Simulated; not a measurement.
Computed with DFT PBE, scalar-relativistic, plane waves, PAW. All cells share a 420 eV cutoff and Γ-centred k meshes spaced at most about 0.3 Å⁻¹ (about 0.25 or finer for metals, 2π included). No spin polarisation.

These are static total energies at zero pressure.

Task: Order these relaxed structures of AlV2N3 by energy, lowest first, with the energy over the lowest of them.
A.

```xyz
6
Lattice="4.8061 0.0000 0.0000 -2.4030 4.1622 0.0000 0.0000 0.0000 2.6343" Properties=species:S:1:pos:R:3 pbc="T T T"
Al    0.0000    0.0000    0.0000
V     2.4030    1.3874    0.0000
V     0.0000    2.7748    0.0000
N     0.8094    1.4020    1.3172
N    -1.5936    2.7602    1.3172
N     3.1872    0.0000    1.3172
```

B.

```xyz
12
Lattice="3.3207 0.0000 0.0000 -1.6603 2.8758 0.0000 0.0000 0.0000 12.7945" Properties=species:S:1:pos:R:3 pbc="T T T"
Al    0.0000    1.9172    3.1986
Al    1.6603    0.9586    9.5959
V     0.0000    1.9172   11.8820
V     0.0000    1.9172    7.3097
V     1.6603    0.9586    0.9125
V     1.6603    0.9586    5.4847
N     0.0000    1.9172    1.1143
N     0.0000    1.9172    5.2830
N     0.0000    1.9172    9.5959
N     1.6603    0.9586    3.1986
N     1.6603    0.9586    7.5115
N     1.6603    0.9586   11.6802
```

C.

```xyz
6
Lattice="2.9260 0.0000 0.0000 -1.4630 2.5340 0.0000 0.0000 0.0000 7.0545" Properties=species:S:1:pos:R:3 pbc="T T T"
Al    0.0000    0.0000    3.5273
V     1.4630    0.8447    6.0108
V     0.0000    1.6893    1.0437
N     0.0000    1.6893    4.6692
N     1.4630    0.8447    2.3853
N     0.0000    0.0000    0.0000
```

Result: B (0 meV/atom), C (19 meV/atom), A (227 meV/atom). Forms: B P6_3/mmc; C P-3m1; A P-62m. Counting N atoms around Al and V (those within 1.25 times the shortest such distance or 1.15 times the sum of covalent radii, 1.27 where that leaves under three; a plus sign parts nearer from farther groups): B has Al 5, V 4+1; C has Al 6, V 6; A has Al 6, V 6. All come from invented guesses. Shaken at random and relaxed again, A came back.

For metals, differences of a few meV/atom aren't resolved. Cells without such a test can be saddle points. Some structure types and database cells were kept out of the candidates from the start, so a known form may be missing.
